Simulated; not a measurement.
**What a trial cell of Al3Ru2 relaxes into**

Theory: DFT PBE, scalar-relativistic, plane waves, PAW. Cutoff 420 eV, Gaussian smearing, Γ-centred meshes. Cell and atoms relax first on a coarse mesh, the cell is then made exact in the group found at 0.06 to 0.08 Å, and last on a converged mesh; the steps can't lower the symmetry of their start. No spin polarisation.

The guess for Al3Ru2 was proposed by analogy with related compounds (P4/m, No. 83). Its size is a guess.

```
CELL_PARAMETERS angstrom
6.15000 0.00000 0.00000
0.00000 6.15000 0.00000
0.00000 0.00000 3.70000
ATOMIC_POSITIONS crystal
Al 0.40000 0.80000 0.00000
Al 0.00000 0.00000 0.00000
Al 0.50000 0.50000 0.50000
Al 0.60000 0.20000 0.00000
Al 0.20000 0.40000 0.00000
Al 0.80000 0.60000 0.00000
Ru 0.70000 0.90000 0.50000
Ru 0.30000 0.10000 0.50000
Ru 0.10000 0.70000 0.50000
Ru 0.90000 0.30000 0.50000
```

Formation energies are uncorrected and refer to the elements' standard structures at the same level.

Problem. Describe the relaxed structure.

Solution. The symmetry stays P4/m (No. 83). The volume per atom shrinks by 0.6 %, from 14.0 to 13.9 Å³. The shortest distance goes from 2.68 Å (Al–Ru and Al–Al) to 2.55 Å (Al–Ru). The ratio c/a of the conventional cell changes by a factor of 0.77. Conventional cell: a = 6.706 Å, c = 3.092 Å. Around Al on a site of symmetry m lie 6 Ru at 2.55–2.58 Å, 4 Al at 2.71–2.87 Å, 2 Al at 3.09 Å and 2 Al at 3.28 Å; around Al on a site of symmetry 4/m lie 8 Ru at 2.69 Å, 4 Al at 2.87 Å and 2 Al at 3.09 Å; Al on a second site of symmetry 4/m has 8 Al at 2.79 Å, 4 Ru at 2.86 Å and 2 Al at 3.09 Å; Ru has 8 Al at 2.55–2.69 Å, 1 Al at 2.86 Å and 5 Ru at 3.09–3.11 Å.

```cif
data_structure
_symmetry_space_group_name_H-M 'P 1'
_symmetry_Int_Tables_number 1
_cell_length_a 6.7065
_cell_length_b 6.7065
_cell_length_c 3.0924
_cell_angle_alpha 90.000
_cell_angle_beta 90.000
_cell_angle_gamma 90.000
_cell_volume 139.09
loop_
_atom_site_label
_atom_site_type_symbol
_atom_site_fract_x
_atom_site_fract_y
_atom_site_fract_z
_atom_site_occupancy
Al1 Al 0.39223 0.82876 0.00000 1
Al2 Al 0.00000 0.00000 0.00000 1
Al3 Al 0.50000 0.50000 0.50000 1
Al4 Al 0.60777 0.17124 0.00000 1
Al5 Al 0.17124 0.39223 0.00000 1
Al6 Al 0.82876 0.60777 0.00000 1
Ru1 Ru 0.69591 0.87848 0.50000 1
Ru2 Ru 0.30409 0.12152 0.50000 1
Ru3 Ru 0.12152 0.69591 0.50000 1
Ru4 Ru 0.87848 0.30409 0.50000 1
```

Problem. Give its energy and gap.

Solution. The formation energy is −0.62 eV/atom and the gap on the 6×6×10 mesh of the 10-atom cell is 0 eV (a metal).

The last run used Gaussian smearing of 0.10 eV. A later test with randomly moved atoms came back to the same energy, though modes that don't fit the test's cell weren't probed. Another cell of the same search, in I4/mmm, lies 55 meV/atom lower, so this cell isn't the stable form at this level.

Wall times, where recorded: PBE single point (10 atoms), 39 s; PBE cell relaxation (3 runs, 5 to 10 atoms), 35 s to 2.5 min each. They ran on one thread of Intel Xeon Platinum 8488C (Sapphire Rapids). Launch command: `dft run input.yaml --threads 1 --pin off --max-ram 2560MiB --backend cpu --events-out ev --progress --plain --runs-dir out`. This isn't a like-for-like benchmark. The hosts were shared with other jobs. The program was a development build.
